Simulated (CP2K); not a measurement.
TiP under changes of volume

One of the cells (21.376 Å³/atom); the others are scaled copies at fixed shape and fractional positions:

```
CELL_PARAMETERS angstrom
3.92487 0.00000 0.00000
1.96243 3.39903 0.00000
1.96243 1.13301 3.20464
ATOMIC_POSITIONS crystal
Ti 0.50000 0.50000 0.50000
P 0.25000 0.25000 0.25000
```

The cell was built by a generator and needn't be a form met in nature.

```yaml
Program: CP2K 2026.2
Functional: PBEsol
Potentials_or_basis: POTENTIAL_UZH Ti GTH-PBE-q12, P GTH-PBE-q5; TZVP-MOLOPT-PBE-GTH basis
Density_cutoff: 6123 eV
k_mesh: 8 × 8 × 8
Occupations: fermi-dirac, width 0.01 eV
Spin: no spin polarisation
```

```csv
volume (Å³/atom),energy over the lowest point (meV/atom),pressure (GPa)
20.094,8.67,3.7
20.521,?,?
20.949,0.00,-0.4
21.376,3.36,-2.1
21.804,11.21,-3.7
22.231,23.11,-5.2
22.659,38.66,-6.5
```

Question: What does the run at 20.521 Å³/atom give?

Answer: Energy over the lowest point 1.59 meV/atom; pressure 1.6 GPa.

Worked out: A Birch-Murnaghan fit of order 3 (a polynomial in V^(-2/3)) to the other rows has its minimum at 20.87 Å³/atom with B0 = V·E''(V) = 92 GPa and B' = 4.0. It gives 1.59 meV/atom at 20.521 Å³/atom, against the run's 1.59, and -dE/dV = 1.6 GPa, against 1.6.

Energies are extrapolated to zero smearing.

Caveats: the potentials were made for another functional, which shifts forces and pressure; the basis of atomic orbitals isn't converged, which shifts pressures, moduli and gaps.

Cost: 7 timed runs behind this (PBEsol single point; inputs of 2 atoms) took 24 to 42 s of wall time each (median 37 s), on one thread of Arm Neoverse V2. Launch command: `OMP_NUM_THREADS=1 cp2k.psmp -i tip_eos.inp -o tip_eos.out`. The hosts were shared with other jobs, which can slow a run.
